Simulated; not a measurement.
Trial structure of CoW₃, not yet relaxed:

```
Co W
1.0
     4.45325    0.00000    0.00000
     0.00000    4.45325    0.00000
     0.00000    0.00000    3.14892
Co W
1 3
Direct
  0.00000 0.00000 0.50000
  0.50000 0.00000 0.00000
  0.50000 0.50000 0.50000
  0.00000 0.50000 0.00000
```

Level of theory: DFT PBE, scalar-relativistic, plane waves, PAW. Cutoff 420 eV; k points 4×4×6 on the computed 4-atom cell (Γ-centred); Gaussian smearing, width 0.10 eV; collinear spin from starting moments 3.0 0.0 0.0 0.0 μB.

The zero of energy is the elements' standard structures at the same level; no fitted shifts are applied.

Question: How far from equilibrium is it?

Answer: The pressure is -10.5 GPa (the mean over three directions, positive in compression), the largest force is 0.00 eV/Å (symmetry fixes the atoms), and the energy is +0.22 eV/atom against the elements. The shortest distance is 2.73 Å.

Question: Is it a good guess?

Answer: A good one: relaxing gains under 0.1 eV/atom (the start's value is from the coarse mesh, so the gain is rough) in 9 ionic steps and ends at +0.20 eV/atom on the finer mesh. The symmetry stays P4/mmm (No. 123). The volume per atom shrinks by 4.1 %, from 15.6 to 15.0 Å³. The shortest distance goes from 2.73 Å (Co–W and W–W) to 2.69 Å (Co–W and W–W). Conventional cell: a = 4.323 Å, c = 3.205 Å. Co has 8 W at 2.69 Å, 4 W at 3.06 Å and 2 Co at 3.21 Å; around W on a site of symmetry mmm lie 4 Co at 2.69 Å, 4 W at 2.69 Å and 6 W at 3.06–3.21 Å; around W on a site of symmetry 4/mmm lie 8 W at 2.69 Å, 4 Co at 3.06 Å and 2 W at 3.21 Å.

The last run used collinear spin, a 12×12×14 mesh (in the run's order of axes) for its 4-atom cell and Gaussian smearing of 0.10 eV. These runs have no spin–orbit coupling, which can matter for W. The magnetic state reached may not be the lowest. The relaxation can't lower the symmetry of the start, and the grade says only how near the guess is to its own end. Symmetry constrained the relaxation, so the result can be a saddle point. Another cell of CoW3 relaxed alike but without spin, in P4/mmm, lies 34 meV/atom lower, so this cell isn't the stable form at this level.

Wall times with 4 atoms in the input, where recorded: PBE single point, 22 s; PBE cell relaxation (3 runs), 1.8 to 12 min each. They ran on one thread of Intel Xeon at 2.5 GHz (Skylake/Cascade Lake). Launch command: `dft run input.yaml --threads 1 --pin off --max-ram 2560MiB --backend cpu --events-out ev --progress --plain --runs-dir out`. This isn't a like-for-like benchmark. The hosts were shared, and the program was a development build.
